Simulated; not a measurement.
Level of theory: DFT PBE, scalar-relativistic, plane waves, PAW. Settings: cutoff 420 eV, Γ-centred meshes spaced at most about 0.3 Å⁻¹, and about 0.25 Å⁻¹ or finer for metals (2π included), Gaussian smearing. No spin polarisation.

Each guess is relaxed in cell and atoms at zero pressure, on a coarse mesh first where it starts far from rest and then on a converged one. The steps can't lower the symmetry of the start, but it can rise. Energies are static (0 K, no zero-point motion).

Two unrelaxed guesses for ZnSi3N:

A.

```
CELL_PARAMETERS angstrom
3.42410 0.00000 0.00000
0.00000 3.43361 0.00000
0.00000 0.00000 5.71876
ATOMIC_POSITIONS crystal
Zn 0.00000 0.00000 0.50000
Si 0.00000 0.00000 0.24065
Si 0.00000 0.00000 0.75935
Si 0.00000 0.00000 0.00000
N 0.00000 0.50000 0.50000
```

B.

```
CELL_PARAMETERS angstrom
4.10180 0.00000 0.00000
0.00000 4.10180 0.00000
0.00000 0.00000 4.19816
ATOMIC_POSITIONS crystal
Zn 0.00000 0.00000 0.00460
Si 0.00000 0.00000 0.47900
Si 0.50000 0.00000 0.95071
Si 0.00000 0.50000 0.95071
N 0.50000 0.50000 0.55898
```

Question: Where do they end, and which end is lower?

Answer: B ends lower, by 0.60 eV/atom. A: Pmmm at 13.4 Å³/atom → Pmmm at 18.4 Å³/atom; B: P4mm at 14.1 Å³/atom → P4mm at 17.5 Å³/atom. Counting Si or Zn atoms around N (for each partner element, those within 1.25 times its shortest distance or 1.15 times the sum of covalent radii, where it is the nearest in units of that sum or under 1.3), the end of A has N 2 and the end of B has N 4. The end of A holds Si–Si chains (shortest 2.36 Å); the end of B holds Si–Si nets (shortest 2.43 Å). End of A. Conventional cell: a = 2.531 Å, b = 3.479 Å, c = 10.475 Å. Zn has 2 N at 1.74 Å, 2 Zn at 2.53 Å and 2 Si at 2.87 Å; Si on a site of symmetry mm2 is surrounded by 1 Si at 2.36 Å, 2 Si at 2.53 Å and 1 Zn at 2.87 Å; N has 2 Zn at 1.74 Å; 1 more site not described. End of B. Conventional cell: a = 3.929 Å, c = 5.677 Å. Zn has 1 Si at 2.39 Å and 4 Si at 2.71 Å; around Si on a site of symmetry 4mm lie 1 Zn at 2.39 Å and 4 Si at 2.43 Å; around N lie 4 Si at 1.97 Å; 1 more site not described.

Ends held by symmetry can be saddle points. Neither end is the lowest form computed: that has space group R3m (No. 160) and lies 0.30 eV/atom below the better end. Even the lowest of the cells shown lies +0.50 eV/atom against the elements. Some candidate types were left out of the draw beforehand, so a known form may be missing.
